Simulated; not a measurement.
# Electron scattering at the Σ9 (221) boundary in fcc Au with Co (substitutional)

How much does the Σ9 (221) boundary in fcc Au with Co (substitutional) reflect electrons?

Method: plane-wave DFT, PBE, PAW files, collinear spin; relaxation of a bicrystal slab with its lowest layers held; PAW set soft_1, in the first sound run; inputs show where later runs differ.

## (1) Starting point

The cell holds 28 atoms: 27 Au and 1 Co. Its edges and angles: a = 2.884 Å, b = 8.651 Å, c = 30.032 Å, α = 90.0°, β = 90.0°, γ = 90.0°. It derives from Au. built on the (2 2 1) plane; 2 overlapping atoms removed and the grains opened by 0 Å. Vacuum lies along c.

## (2) Relaxing the bicrystal

The boundary is built by mirroring the lower grain in the boundary plane and removing any atoms that overlap; then the Co is put in at the boundary. A thin bicrystal slab is relaxed first, with the lowest layers held and the upper grain free to shift and open.

Input file input.yaml:

```yaml
crystal:
  lattice:
    - [2.8837582304, 0.0, 0.0]
    - [0.0, 8.6512746911, 0.0]
    - [0.0, 0.0, 30.0318333324]
  atoms:
    - { symbol: Au, position: [0.0, 0.6666666667, 0.1664900023] }
    - { symbol: Au, position: [0.5, 0.9444444445, 0.1891229307] }
    - { symbol: Au, position: [0.0, 0.2222222223, 0.2117558591] }
    - { symbol: Au, position: [0.5, 0.5, 0.2343887875] }
    - { symbol: Au, position: [0.0, 0.7777777778, 0.2570217158] }
    - { symbol: Au, position: [0.5, 0.0555555556, 0.2796546442] }
    - { symbol: Au, position: [0.0, 0.3333333334, 0.3022875726] }
    - { symbol: Au, position: [0.5, 0.6111111111, 0.324920501] }
    - { symbol: Au, position: [0.0, 0.8888888889, 0.3475534294] }
    - { symbol: Au, position: [0.5, 0.1666666667, 0.3701863578] }
    - { symbol: Au, position: [0.0, 0.4444444445, 0.3928192862] }
    - { symbol: Au, position: [0.5, 0.7222222222, 0.4154522146] }
    - { symbol: Co, position: [0.0, 0.0, 0.438085143], spin: 2.0 }
    - { symbol: Au, position: [0.0, 0.4444444445, 0.4833509998] }
    - { symbol: Au, position: [0.5, 0.1666666667, 0.5059839282] }
    - { symbol: Au, position: [0.0, 0.8888888889, 0.5286168566] }
    - { symbol: Au, position: [0.5, 0.6111111111, 0.5512497849] }
    - { symbol: Au, position: [0.0, 0.3333333334, 0.5738827133] }
    - { symbol: Au, position: [0.5, 0.0555555556, 0.5965156417] }
    - { symbol: Au, position: [0.0, 0.7777777778, 0.6191485701] }
    - { symbol: Au, position: [0.5, 0.5, 0.6417814985] }
    - { symbol: Au, position: [0.0, 0.2222222223, 0.6644144269] }
    - { symbol: Au, position: [0.5, 0.9444444445, 0.6870473553] }
    - { symbol: Au, position: [0.0, 0.6666666667, 0.7096802837] }
    - { symbol: Au, position: [0.5, 0.3888888889, 0.7323132121] }
    - { symbol: Au, position: [1.0, 0.1111111112, 0.7549461405] }
    - { symbol: Au, position: [0.5, 0.8333333334, 0.7775790689] }
    - { symbol: Au, position: [0.0, 0.5555555556, 0.8002119973] }
magnetization:
  spin_polarized: true
kpoints:
  mp_grid: { grid: [8, 3, 1] }
hamiltonian:
  xc: pbe
  pseudopotentials: { kind: paw, paw: { folder: soft_1 } }
scf:
  occupations: { method: fermi_dirac, width: 0.1 }
relax:
  f_tol: 0.03
  max_steps: 80
  constraints: [{ sites: [0, 1, 2, 3, 4] }]
```

Launch:

```console
dft run input.yaml --threads 4 --pin off --max-ram 15360MiB --backend cpu --events-out ev --progress --plain --runs-dir out
```

Numbers of over 12 decimals in the logs are rounded to 6 here.

The program printed:

```text
Engine: dft, aarch64-unknown-linux-gnu
Pseudopotentials: kind: paw
Pseudopotential: Au, paw, valence charge 19, recommended cutoff 420 eV (normal), soft_1/Au.paw
Pseudopotential: Co, paw, valence charge 17, recommended cutoff 420 eV (normal), soft_1/Co.paw
Functional definition: PBE
  parameter kappa = 0.804
  parameter beta = 0.066725
  exchange = pbe_x(kappa = kappa, mu = beta*pi^2/3)
  correlation = pbe_c(beta = beta)
Crystal: 28 atoms, lattice volume = 749.240 Å³
Basis set: ecut = 420 eV, 14629 PW (Γ), exchange–correlation on 40×120×432 points (8 copies of the dense FFT grid, shifted against one another)
Bands: 320, of which v1, the nominal top of the filled ones, is band 265 counted from 1 (264 counted from 0)
Symmetry: 2 space group operations
Space group: Pm (ITA 6), of the structure as read, at distance tolerance 9.1e-5 Å
Magnetic group: BNS 6.18 (UNI 25), of the structure as read, at distance tolerance 9.1e-5 Å
k-points: 10 of 24 (time reversal used)
Non-local potential: Au, projectors of the file, l = 0: 3, l = 1: 2, l = 2: 2, l = 3: 1
Non-local potential: Co, projectors of the file, l = 0: 3, l = 1: 2, l = 2: 3, l = 3: 1
PAW form: soft (Blöchl's): semilocal exchange-correlation on the pseudo side does not see the compensation charge
PAW one-centre angular grid: Au, 590 points (default); XC on 64 Gauss nodes
PAW one-centre angular grid: Co, 590 points (default); XC on 64 Gauss nodes
Initial density: superposition of atomic densities (neutral atoms: chi_scale 0, normalization atom)
Starting moments: Σ|m| = 2 μB on 1 of 28 sites
Initial wavefunctions: pseudopotential atomic-orbital guess
Functional: x = pbe(κ = 0.804, μ = 0.219515), c = pbe(β = 0.066725)
SCF iter   1: F=—  HF=-360210.091339 eV  |F-HF|=—  |Δ(HF+E_count)|=         —  Δρ=3.08e-2 (↑2.94e-2 ↓3.08e-2)  dr2=4.17e1  dr2_m=2.56e-2  M=1.702 μB ∫|m|=2.002 μB  β_m=0.30  ethr=3.10e-3  ⟨swp⟩=5.9  Hψ=23657  notcnv=0  defer=342
Mixer restart at iter 1: flushing history
preconditioner: auto → LDOS  [metal: Δε(μ)=0.012 eV  Ē_g=8.931 eV  σ=0.100 eV  W_gap=0.03  n_scr=208 (ndim 8)  ℏωp=23.7 eV  f_vac=0.319  D(μ)=13.63/eV (n_scr^D=68)]
spin=Collinear: LDOS preconditioning applied to the charge; magnetization (m = ρ↑ − ρ↓) channel mixes plain (no charge-response kernel on spin).
SCF iter   2: F=—  HF=-360204.466805 eV  |F-HF|=—  |Δ(HF+E_count)|=    5.62e0  Δρ=1.56e-2 (↑1.56e-2 ↓1.54e-2)  dr2=1.15e1  dr2_m=6.54e-3  M=1.785 μB ∫|m|=2.092 μB  β_m=0.42  ethr=3.10e-3  ⟨swp⟩=2.4  Hψ=10546  notcnv=0  defer=699
SCF iter   3: F=—  HF=-360203.712936 eV  |F-HF|=—  |Δ(HF+E_count)|=   7.54e-1  Δρ=5.69e-3 (↑5.69e-3 ↓3.91e-3)  dr2=8.95e-1  dr2_m=2.16e-2  M=1.904 μB ∫|m|=2.270 μB  β_m=0.55  ethr=2.16e-3  ⟨swp⟩=2.5  Hψ=8521  notcnv=0  defer=699
SCF iter   4: F=—  HF=-360203.953463 eV  |F-HF|=—  |Δ(HF+E_count)|=   2.41e-1  Δρ=2.22e-3 (↑2.22e-3 ↓1.01e-3)  dr2=5.85e-2  dr2_m=6.89e-3  M=1.949 μB ∫|m|=2.321 μB  β_m=0.67  ethr=1.69e-4  ⟨swp⟩=2.0  Hψ=8723  notcnv=0  defer=707
SCF iter   5: F=—  HF=-360203.988317 eV  |F-HF|=—  |Δ(HF+E_count)|=         —  Δρ=1.46e-3 (↑6.48e-4 ↓1.46e-3)  dr2=8.69e-3  dr2_m=6.49e-3  M=2.001 μB ∫|m|=2.394 μB  β_m=0.67  ethr=1.10e-5  ⟨swp⟩=2.8  Hψ=11615  notcnv=0  defer=709
SCF iter   6: F=—  HF=-360203.987239 eV  |F-HF|=—  |Δ(HF+E_count)|=   1.08e-3  Δρ=4.44e-4 (↑9.36e-5 ↓4.44e-4)  dr2=1.06e-3  dr2_m=3.47e-4  M=1.993 μB ∫|m|=2.391 μB  β_m=0.79  ethr=1.64e-6  ⟨swp⟩=2.0  Hψ=11556  notcnv=0  defer=709
SCF iter   7: F=—  HF=-360203.988236 eV  |F-HF|=—  |Δ(HF+E_count)|=   9.98e-4  Δρ=3.24e-4 (↑6.88e-5 ↓3.24e-4)  dr2=4.22e-4  dr2_m=1.90e-4  M=1.989 μB ∫|m|=2.388 μB  β_m=0.89  ethr=1.99e-7  ⟨swp⟩=2.3  Hψ=11266  notcnv=0  defer=709
SCF iter   8: F=—  HF=-360203.989089 eV  |F-HF|=—  |Δ(HF+E_count)|=   8.53e-4  Δρ=3.18e-4 (↑7.08e-5 ↓3.18e-4)  dr2=4.62e-4  dr2_m=1.87e-4  M=1.991 μB ∫|m|=2.390 μB  β_m=0.95  ethr=7.96e-8  ⟨swp⟩=2.8  Hψ=11692  notcnv=0  defer=709
SCF iter   9: F=—  HF=-360203.990145 eV  |F-HF|=—  |Δ(HF+E_count)|=   1.06e-3  Δρ=3.23e-4 (↑3.97e-5 ↓3.23e-4)  dr2=2.52e-4  dr2_m=1.89e-4  M=1.994 μB ∫|m|=2.390 μB  β_m=0.84  ethr=7.96e-8  ⟨swp⟩=2.1  Hψ=11217  notcnv=0  defer=709
SCF iter  10: F=—  HF=-360203.991469 eV  |F-HF|=—  |Δ(HF+E_count)|=   1.32e-3  Δρ=2.96e-4 (↑4.42e-5 ↓2.96e-4)  dr2=2.63e-4  dr2_m=1.60e-4  M=1.996 μB ∫|m|=2.389 μB  β_m=0.99  ethr=4.75e-8  ⟨swp⟩=2.9  Hψ=11326  notcnv=0  defer=709
SCF iter  11: F=—  HF=-360203.992611 eV  |F-HF|=—  |Δ(HF+E_count)|=   1.14e-3  Δρ=2.55e-4 (↑7.98e-5 ↓2.55e-4)  dr2=3.45e-4  dr2_m=1.11e-4  M=1.998 μB ∫|m|=2.387 μB  β_m=0.12  ethr=4.75e-8  ⟨swp⟩=2.9  Hψ=11607  notcnv=0  defer=709
SCF iter  12: F=—  HF=-360203.992858 eV  |F-HF|=—  |Δ(HF+E_count)|=   2.47e-4  Δρ=2.30e-4 (↑2.69e-5 ↓2.30e-4)  dr2=8.46e-5  dr2_m=9.76e-5  M=2.001 μB ∫|m|=2.384 μB  β_m=0.14  ethr=4.75e-8  ⟨swp⟩=2.0  Hψ=11287  notcnv=0  defer=709
SCF iter  13: F=—  HF=-360203.993778 eV  |F-HF|=—  |Δ(HF+E_count)|=   9.20e-4  Δρ=1.16e-4 (↑5.55e-5 ↓1.16e-4)  dr2=7.82e-5  dr2_m=2.71e-5  M=2.009 μB ∫|m|=2.382 μB  β_m=0.63  ethr=1.60e-8  ⟨swp⟩=3.5  Hψ=16125  notcnv=0  defer=709
SCF iter  14: F=—  HF=-360203.993246 eV  |F-HF|=—  |Δ(HF+E_count)|=   5.32e-4  Δρ=2.84e-4 (↑4.83e-5 ↓2.84e-4)  dr2=2.00e-4  dr2_m=1.60e-4  M=2.016 μB ∫|m|=2.383 μB  β_m=0.81  ethr=1.48e-8  ⟨swp⟩=3.0  Hψ=16106  notcnv=0  defer=709  recentre
SCF iter  15: F=—  HF=-360203.993635 eV  |F-HF|=—  |Δ(HF+E_count)|=   3.89e-4  Δρ=1.92e-4 (↑3.63e-5 ↓1.92e-4)  dr2=9.02e-5  dr2_m=7.25e-5  M=2.014 μB ∫|m|=2.384 μB  β_m=0.91  ethr=1.48e-8  ⟨swp⟩=2.4  Hψ=11423  notcnv=0  defer=709
SCF iter  16: F=—  HF=-360203.993992 eV  |F-HF|=—  |Δ(HF+E_count)|=   3.56e-4  Δρ=5.21e-5 (↑2.04e-5 ↓5.21e-5)  dr2=3.22e-5  dr2_m=4.44e-6  M=2.009 μB ∫|m|=2.384 μB  β_m=0.95  ethr=1.48e-8  ⟨swp⟩=3.0  Hψ=15972  notcnv=0  defer=709
SCF iter  17: F=—  HF=-360203.994004 eV  |F-HF|=—  |Δ(HF+E_count)|=   1.28e-5  Δρ=7.61e-5 (↑1.97e-5 ↓7.61e-5)  dr2=3.64e-5  dr2_m=8.41e-6  M=2.008 μB ∫|m|=2.383 μB  β_m=0.98  ethr=6.08e-9  ⟨swp⟩=2.2  Hψ=11300  notcnv=0  defer=709
SCF iter  18: F=—  HF=-360203.994065 eV  |F-HF|=—  |Δ(HF+E_count)|=   6.05e-5  Δρ=5.52e-5 (↑2.12e-5 ↓5.52e-5)  dr2=2.24e-5  dr2_m=4.00e-6  M=2.010 μB ∫|m|=2.383 μB  β_m=0.99  ethr=6.08e-9  ⟨swp⟩=2.5  Hψ=11284  notcnv=0  defer=709
SCF iter  19: F=-360203.994089 eV  HF=-360203.994098 eV  |F-HF|=9.25e-6  |Δ(HF+E_count)|=   3.32e-5  Δρ=4.46e-5 (↑9.28e-6 ↓4.46e-5)  dr2=1.83e-5  dr2_m=3.21e-6  M=2.012 μB ∫|m|=2.382 μB  ethr=4.24e-9  ⟨swp⟩=2.4  Hψ=23115  notcnv=0
SCF 1 converged in 19 iterations: F = -360203.994089 eV  dr2 = 1.83e-5
[...]
SCF iter   2: F=—  HF=-360205.164776 eV  |F-HF|=—  |Δ(HF+E_count)|=   2.41e-2  Δρ=6.28e-4 (↑6.23e-4 ↓6.28e-4)  dr2=1.44e-2  dr2_m=2.97e-4  M=1.822 μB ∫|m|=2.268 μB  β_m=0.44  ethr=2.02e-5  ⟨swp⟩=2.0  Hψ=10659  notcnv=0  defer=718
SCF iter   3: F=—  HF=-360205.162521 eV  |F-HF|=—  |Δ(HF+E_count)|=   2.26e-3  Δρ=3.59e-4 (↑3.38e-4 ↓3.59e-4)  dr2=1.83e-3  dr2_m=1.51e-4  M=1.823 μB ∫|m|=2.269 μB  β_m=0.56  ethr=2.71e-6  ⟨swp⟩=2.0  Hψ=9443  notcnv=0  defer=717
SCF iter   4: F=—  HF=-360205.162711 eV  |F-HF|=—  |Δ(HF+E_count)|=   1.90e-4  Δρ=1.07e-4 (↑9.36e-5 ↓1.07e-4)  dr2=3.18e-4  dr2_m=1.54e-5  M=1.823 μB ∫|m|=2.269 μB  β_m=0.57  ethr=3.45e-7  ⟨swp⟩=2.0  Hψ=10146  notcnv=0  defer=717
SCF iter   5: F=—  HF=-360205.162721 eV  |F-HF|=—  |Δ(HF+E_count)|=   1.04e-5  Δρ=2.44e-5 (↑1.87e-5 ↓2.44e-5)  dr2=1.57e-5  dr2_m=6.91e-7  M=1.822 μB ∫|m|=2.269 μB  β_m=0.54  ethr=5.99e-8  ⟨swp⟩=2.0  Hψ=11173  notcnv=0  defer=717
SCF iter   6: F=—  HF=-360205.162722 eV  |F-HF|=—  |Δ(HF+E_count)|=   3.60e-7  Δρ=1.22e-5 (↑9.02e-6 ↓1.22e-5)  dr2=2.70e-6  dr2_m=2.60e-7  M=1.822 μB ∫|m|=2.269 μB  β_m=0.61  ethr=2.95e-9  ⟨swp⟩=3.0  Hψ=12007  notcnv=0  defer=717
SCF iter   7: F=—  HF=-360205.162723 eV  |F-HF|=—  |Δ(HF+E_count)|=   9.14e-7  Δρ=7.45e-6 (↑2.79e-6 ↓7.45e-6)  dr2=4.12e-7  dr2_m=1.02e-7  M=1.822 μB ∫|m|=2.269 μB  β_m=0.69  ethr=5.10e-10  ⟨swp⟩=2.1  Hψ=11244  notcnv=0  defer=717
SCF iter   8: F=—  HF=-360205.162723 eV  |F-HF|=—  |Δ(HF+E_count)|=   3.65e-7  Δρ=5.21e-6 (↑2.11e-6 ↓5.21e-6)  dr2=1.25e-7  dr2_m=5.52e-8  M=1.822 μB ∫|m|=2.269 μB  β_m=0.85  ethr=7.77e-11  ⟨swp⟩=3.0  Hψ=11375  notcnv=0  defer=717
SCF iter   9: F=—  HF=-360205.162723 eV  |F-HF|=—  |Δ(HF+E_count)|=   2.57e-7  Δρ=3.96e-6 (↑2.10e-6 ↓3.96e-6)  dr2=1.29e-7  dr2_m=3.44e-8  M=1.822 μB ∫|m|=2.269 μB  β_m=0.92  ethr=2.35e-11  ⟨swp⟩=3.0  Hψ=13288  notcnv=0  defer=717
SCF iter  10: F=—  HF=-360205.162724 eV  |F-HF|=—  |Δ(HF+E_count)|=   2.39e-7  Δρ=2.41e-6 (↑1.06e-6 ↓2.41e-6)  dr2=5.46e-8  dr2_m=9.62e-9  M=1.822 μB ∫|m|=2.269 μB  β_m=0.96  ethr=2.35e-11  ⟨swp⟩=2.6  Hψ=11413  notcnv=0  defer=717
SCF iter  11: F=-360205.162724 eV  HF=-360205.162724 eV  |F-HF|=7.09e-8  |Δ(HF+E_count)|=   4.92e-8  Δρ=1.67e-6 (↑1.15e-6 ↓1.67e-6)  dr2=8.61e-8  dr2_m=6.40e-9  M=1.822 μB ∫|m|=2.269 μB  ethr=1.03e-11  ⟨swp⟩=2.1  Hψ=24075  notcnv=0
SCF 6 converged in 11 iterations: F = -360205.162724 eV  dr2 = 8.61e-8
relax step   6: F+E_penalty+E_count = -360205.16272357 eV  Δ(F+E_penalty+E_count) = -4.878e-3 eV  max|allowed force component| = 2.315e-2 eV/Å  Δτ_max = 0.0745 Å  (11 SCF iters, accepted)
SCF converged after 11 iterations
Magnetization: 1.8224 μB (265.9112 up, 264.0888 down)
Absolute magnetization: 2.2777 μB (∫|ρ↑−ρ↓|, with the PAW one-centre terms)
Spin contamination: 0.5094 ħ² per cell (⟨S²⟩ above its minimum at these occupations)
Per-site moments (μB) at R_I (Å): [(0.00433399, 1.189550), (0.00182195, 1.189550), (0.000227906, 1.189550), (0.00144008, 1.189550), (0.00462445, 1.182507), (-0.00394096, 1.18955027004), (-0.00150239, 1.188464), (-0.00203218, 1.179769), (0.0069552, 1.080892), (0.018806, 1.107379), (-0.010569, 1.113472), (0.016127, 1.114349), (1.848072, 1.080892), (-0.010771, 1.113472), (0.018082, 1.104702), (0.0037555, 1.083328), (-0. [...]
Free energy (F): -360205.162724 eV
Harris-Foulkes:  -360205.162724 eV  (|F-HF|=7.09e-8)
Internal energy: -360204.760296 eV  (E = F + TS)
E sigma→0 (E₀):  -360204.961510 eV
Entropy (-TS):   -0.402428 eV (-14.372 meV/atom)
Fermi energy:    10.921942 eV
--- Per-component energies (eV) ---
  E_band       = -10777.209763
  E_kinetic    = 15875.472475
  E_local      = -590759.762585  (includes V_loc(G=0)·N_el)
  E_nonlocal   = 3085.758918
  E_hartree    = 289720.212583
  E_xc         = -5889.262077
  E_vxc        = -7155.714883  (∫ρ·V_xc dr)
  E_paw        = -264330.902616  (= ΣΔE_a)
  E_vpaw       = -11263.510659  (= ΣTr[D̂ρ^β])
  E_aug_tail   = 0.044530  (compensation charges beyond the density's cutoff)
  E_ewald      = 192093.678476
  E_smearing   = -0.402428  (= −TS)
  E_closure    = 0.000000  (closes the sum)
  Σ components = -360205.162724   (vs F -360205.162724, Δ=0.00e0)
--- Forces (eV/Å), atoms counted from 1 ---
  atom   1  Au     0.00000000     0.11704973    -0.03642952
  atom   2  Au     0.00000000     0.40993304    -0.25655606
  atom   3  Au    -0.00000000    -0.18728750     0.05635270
  atom   4  Au    -0.00000000    -0.59537436    -0.28500703
  atom   5  Au     0.00000000     0.25535323     0.49465308
  atom   6  Au     0.00000000    -0.00401406     0.00338842
  atom   7  Au    -0.00000000    -0.00080940     0.00675060
  atom   8  Au    -0.00000000    -0.00114611     0.00130347
  atom   9  Au     0.00000000     0.00132946    -0.00883164
  atom  10  Au     0.00000000     0.00066606    -0.00651929
  atom  11  Au    -0.00000000     0.00140421     0.00840423
  atom  12  Au     0.00000000    -0.00700311    -0.00322331
  atom  13  Co    -0.00000000     0.02314842     0.01464075
  atom  14  Au     0.00000000     0.01716683    -0.01396421
  atom  15  Au     0.00000000    -0.01502765    -0.00568153
  atom  16  Au     0.00000000    -0.00794185    -0.00145236
  atom  17  Au    -0.00000000     0.00128617     0.00091808
  atom  18  Au     0.00000000     0.01053442     0.00818347
  atom  19  Au     0.00000000    -0.00626677     0.01813495
  atom  20  Au    -0.00000000     0.00091708     0.00849759
  atom  21  Au    -0.00000000    -0.00213360     0.00291483
  atom  22  Au     0.00000000     0.00381418    -0.00521799
  atom  23  Au    -0.00000000    -0.00543177    -0.00550217
  atom  24  Au     0.00000000    -0.00222503    -0.00428375
  atom  25  Au    -0.00000000    -0.00003900    -0.00027277
  atom  26  Au    -0.00000000     0.00231488     0.00470654
  atom  27  Au     0.00000000    -0.00558708     0.00141834
  atom  28  Au     0.00000000    -0.00460843     0.00274427
  max |Σ_I F_I| component: 6.97e-5 eV/Å
--- Relaxed structure (6 steps of the walk, 6 accepted, 0 SCFs on fresh bases) ---
  F+E_penalty+E_count = -360205.16272357 eV   max|allowed force component| = 2.315e-2 eV/Å
  atoms:
    - { symbol: Au, position: [0.0, 0.666667, 0.1664900023] }
    - { symbol: Au, position: [0.5, 0.944444, 0.189123] }
    - { symbol: Au, position: [0.0, 0.222222, 0.211756] }
    - { symbol: Au, position: [0.5, 0.500000, 0.2343887875] }
    - { symbol: Au, position: [0.0, 0.777778, 0.257022] }
    - { symbol: Au, position: [0.5, 0.051231, 0.287571] }
    - { symbol: Au, position: [-5.891020644106086e-19, 0.331565, 0.307982] }
    - { symbol: Au, position: [0.5, 0.622246, 0.326297] }
    - { symbol: Au, position: [-4.539783174674028e-19, 0.887526, 0.359518] }
    - { symbol: Au, position: [0.5, 0.175853, 0.385986] }
    - { symbol: Au, position: [7.835104839256134e-18, 0.467969, 0.395501] }
    - { symbol: Au, position: [0.5, 0.732496, 0.440824] }
    - { symbol: Co, position: [-1.146283721351257e-18, -0.0034416, 0.440921] }
    - { symbol: Au, position: [8.817764200762755e-18, 0.470919, 0.485379] }
    - { symbol: Au, position: [0.5, 0.178783, 0.494692] }
    - { symbol: Au, position: [1.7710971352834535e-18, 0.894206, 0.523249] }
    - { symbol: Au, position: [0.5, 0.626612, 0.554722] }
    - { symbol: Au, position: [1.6775005491261626e-19, 0.333837, 0.571617] }
    - { symbol: Au, position: [0.5, 0.059392, 0.595601] }
    - { symbol: Au, position: [2.8707225504482583e-18, 0.786397, 0.623416] }
    - { symbol: Au, position: [0.5, 0.491982, 0.644666] }
    - { symbol: Au, position: [-1.7744541739821623e-18, 0.216895, 0.669327] }
    - { symbol: Au, position: [0.5, 0.940640, 0.695128] }
    - { symbol: Au, position: [-3.347344509931919e-18, 0.656617, 0.713642] }
    - { symbol: Au, position: [0.5, 0.372624, 0.744389] }
    - { symbol: Au, position: [1.0, 0.103699, 0.768388] }
    - { symbol: Au, position: [0.5, 0.841987, 0.794312] }
    - { symbol: Au, position: [3.8148902447299425e-18, 0.567009, 0.804983] }
```

Wall time 33 min (4 threads of Arm Neoverse V1, shared host); peak memory 5.9 GiB.

Relaxation path:

| step | energy less that of the first step (eV) | largest force component (eV/Å) |
| --- | --- | --- |
| 1 | 0.0000 | 1.0778 |
| 2 | -0.7503 | 0.4708 |
| 3 | -1.0436 | 0.2849 |
| 4 | -1.1416 | 0.0873 |
| 5 | -1.1638 | 0.0191 |
| 6 | -1.1686 | 0.0231 |

Forces are held to the 2 operations that the run works with; a distortion that breaks them can't arise in this run.

The atoms that moved most (Å):

| atom | dx | dy | dz | length |
| --- | --- | --- | --- | --- |
| Au12 | 0.000 | 0.089 | 0.762 | 0.767 |
| Au27 | 0.000 | 0.075 | 0.503 | 0.508 |
| Au10 | 0.000 | 0.079 | 0.474 | 0.481 |
| Au26 | 0.000 | -0.064 | 0.404 | 0.409 |
| Au25 | 0.000 | -0.141 | 0.363 | 0.389 |
| Au9 | 0.000 | -0.012 | 0.359 | 0.360 |
| Au15 | 0.000 | 0.105 | -0.339 | 0.355 |
| Au23 | 0.000 | -0.033 | 0.243 | 0.245 |

The relaxed structure:

```cif
data_structure
_symmetry_space_group_name_H-M 'P 1'
_symmetry_Int_Tables_number 1
_cell_length_a 2.8838
_cell_length_b 8.6513
_cell_length_c 30.0318
_cell_angle_alpha 90.000
_cell_angle_beta 90.000
_cell_angle_gamma 90.000
_cell_volume 749.24
loop_
_atom_site_label
_atom_site_type_symbol
_atom_site_fract_x
_atom_site_fract_y
_atom_site_fract_z
_atom_site_occupancy
Au1 Au 0.00000 0.66667 0.16649 1
Au2 Au 0.50000 0.94444 0.18912 1
Au3 Au 0.00000 0.22222 0.21176 1
Au4 Au 0.50000 0.50000 0.23439 1
Au5 Au 0.00000 0.77778 0.25702 1
Au6 Au 0.50000 0.05123 0.28757 1
Au7 Au 0.00000 0.33156 0.30798 1
Au8 Au 0.50000 0.62225 0.32630 1
Au9 Au 0.00000 0.88753 0.35952 1
Au10 Au 0.50000 0.17585 0.38599 1
Au11 Au 0.00000 0.46797 0.39550 1
Au12 Au 0.50000 0.73250 0.44082 1
Co13 Co 0.00000 0.99656 0.44092 1
Au14 Au 0.00000 0.47092 0.48538 1
Au15 Au 0.50000 0.17878 0.49469 1
Au16 Au 0.00000 0.89421 0.52325 1
Au17 Au 0.50000 0.62661 0.55472 1
Au18 Au 0.00000 0.33384 0.57162 1
Au19 Au 0.50000 0.05939 0.59560 1
Au20 Au 0.00000 0.78640 0.62342 1
Au21 Au 0.50000 0.49198 0.64467 1
Au22 Au 0.00000 0.21689 0.66933 1
Au23 Au 0.50000 0.94064 0.69513 1
Au24 Au 0.00000 0.65662 0.71364 1
Au25 Au 0.50000 0.37262 0.74439 1
Au26 Au 0.00000 0.10370 0.76839 1
Au27 Au 0.50000 0.84199 0.79431 1
Au28 Au 0.00000 0.56701 0.80498 1
```

Numbers from this step:

- free energy: -360205.1627 eV
- energy at zero smearing: -360204.9615 eV
- Fermi energy: 10.92 eV
- magnetization: 1.822 μB
- absolute magnetization: 2.278 μB

The largest force component on a free atom ends at 0.023 eV/Å, under the tolerance of 0.03, after 6 steps.

[end of part 1 of 2]

[Logs are printed without paths, hosts, clocks, repeated set-up lines and the standing remarks that a program may print on its own settings, such as how far it seeks lower states.]

[Hosts, paths, dates, database ids (printed as entryN), source tags and the programs' standing remarks are cut or masked in the printed files.]
